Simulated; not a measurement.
This input for ThCr2Si2-type GdCu2Si2 was spoiled on purpose:

```yaml
crystal:
  lattice:
    - [-2.006756295, 2.006756295, 4.9874083922]
    - [2.006756295, -2.006756295, 4.9874083922]
    - [2.006756295, 2.006756295, -4.9874083922]
  atoms:
    - { symbol: Gd, position: [0.0, 0.0, 0.0], spin: 7.0 }
    - { symbol: Cu, position: [0.75, 0.25, 0.5] }
    - { symbol: Cu, position: [0.25, 0.75, 0.5] }
    - { symbol: Si, position: [0.3811465613, 0.3811465613, 0.0] }
    - { symbol: Si, position: [0.6188534387, 0.6188534387, 0.0] }
basis:
  ecutwfc: "20 eV"
  ecutrho_ratio: 4
kpoints:
  mp_grid: { grid: [8, 8, 8] }
hamiltonian:
  xc: pbe
  hubbard: { sites: [{ species: Gd, l: f, u_eff: 6.0 }] }
scf:
  occupations: { method: gaussian, width: 0.05 }
  max_iter: 75
output:
  forces: true
  stress: true
magnetization:
  spin_polarized: true
```

Launched as:
```sh
dft run input.yaml --threads 4 --pin off --max-ram 8192MiB --backend cpu --events-out ev --progress --plain --runs-dir out
```

Question: What is wrong with it?

Answer: A cutoff far too low. Against the sound input: basis.ecutwfc: 420 → "20 eV" (the cap on iterations is only a precaution).

What the program printed:

```
Error: inconsistent input (basis.ecutwfc, kpoints): the smallest per-k basis holds n_pw = 12 plane waves (k-point 23, counted from 0 among those solved) but the deck needs at least 36 band(s) per channel, and no run solves more bands than the smallest per-k basis has plane waves; raise basis.ecutwfc until the smallest per-k basis, which caps the automatic band count, holds at least 36 plane waves
```

The input was refused before any iteration. Cost: 0.11 s on 4 threads of Intel(R) Xeon(R) Platinum 8488C (Sapphire Rapids), on a shared host, peak memory 0.12 GiB. The run before the change (PBE+U (U_eff = 6 eV on Gd 4f), 420 eV, 8×8×8 mesh) gave:

```tsv
run	P (GPa)	gap on the mesh (eV)	cell moment (μB)	largest force component (eV/Å)
sound	0.0	metal	7.18	0.002
```

The two runs also differ in their start: the sound one had the moments 7.79, 0.00, 0.00, 0.00, 0.00 μB typed, and went on from the state of an earlier run.

The Crystallography Open Database holds a cell of this formula and space group, from which this one stands far in volume, proportions or bonds. The database's entry of this formula in the relaxed cell's space group, I4/mmm, has axes of 3.922 × 3.922 × 9.993 Å and 15.37 Å³/atom (1988), the relaxed one 4.014 × 4.014 × 9.975 Å and 16.07.

Of that run: The run wasn't fully tested for a lower electronic state. No antiparallel order was tried.
